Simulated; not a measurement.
# VN: how the SCF end depends on the start

VN is taken as a test cell of our own (not relaxed), 2 atoms in the cell.

```
V N
1.0
     0.00000    2.07000    2.07000
     2.07000    0.00000    2.07000
     2.07000    2.07000    0.00000
V N
1 1
Cartesian
  0.0000 0.0000 0.0000
  2.0270 2.0717 2.1119
```

Atoms are numbered from 1 in the order listed.

Method: DFT, PBE+U, PAW (an earlier, harder data set), plane waves, scalar-relativistic.

```json
{
 "Hubbard term (Dudarev form)": "U − J = 3 eV on V d",
 "Plane-wave cutoff": "870 eV",
 "k-point mesh": "spacing 0.3 per Å",
 "Occupations": "Fermi–Dirac smearing, 0.1 eV"
}
```

The total moment includes the space between the atomic spheres.

A static U favours moments and orbital order; the result depends on U and need not be the measured state. With one magnetic atom in the cell its copies can only be parallel; orders in a larger cell may lie lower.

The default search runs further SCF cycles only where the state itself hints at a lower one. The standard search can try other orders and fillings too, with no guarantee of the lowest state. With a search on, the program may also reshape the start on open shells. Ends within 0.2 meV/atom and 0.1 μB count as one state.

```csv
start,iterations,final moments of V1 (μB),total (μB),F − F(lowest) (meV/atom)
"occupation matrices typed (V1 up 2.7 in mixed orbitals, V1 down 0.89 in mixed orbitals), default search for lower states [spin density started apart from these, at V1 2.00 μB]",15,1.42,1.81,0.9
"occupation matrices typed (V1 up 2.7 in mixed orbitals, V1 down 0.89 in mixed orbitals), occupations held until converged, default search for lower states [spin density started apart from these, at V1 2.00 μB]",21,1.42,1.81,0.9
standard search for lower states [V1 2.00 μB],76,1.42,1.81,0.0
```

The 3 converged runs end in 2 distinct states. The lowest is spin-polarised, site moments V1 1.42 μB, total 1.81 μB per cell; it was reached by the start “standard search for lower states [V1 2.00 μB]”. These are lowest states among those tried, not proven ground states. States within about 5 meV/atom are too close for this mesh, smearing and search to settle their order.

Cost: 3 timed runs behind this (PBE+U single point; inputs of 2 atoms) took 42 s to 8.5 min of wall time each, on 2 threads (processor not recorded). The program was a development build.
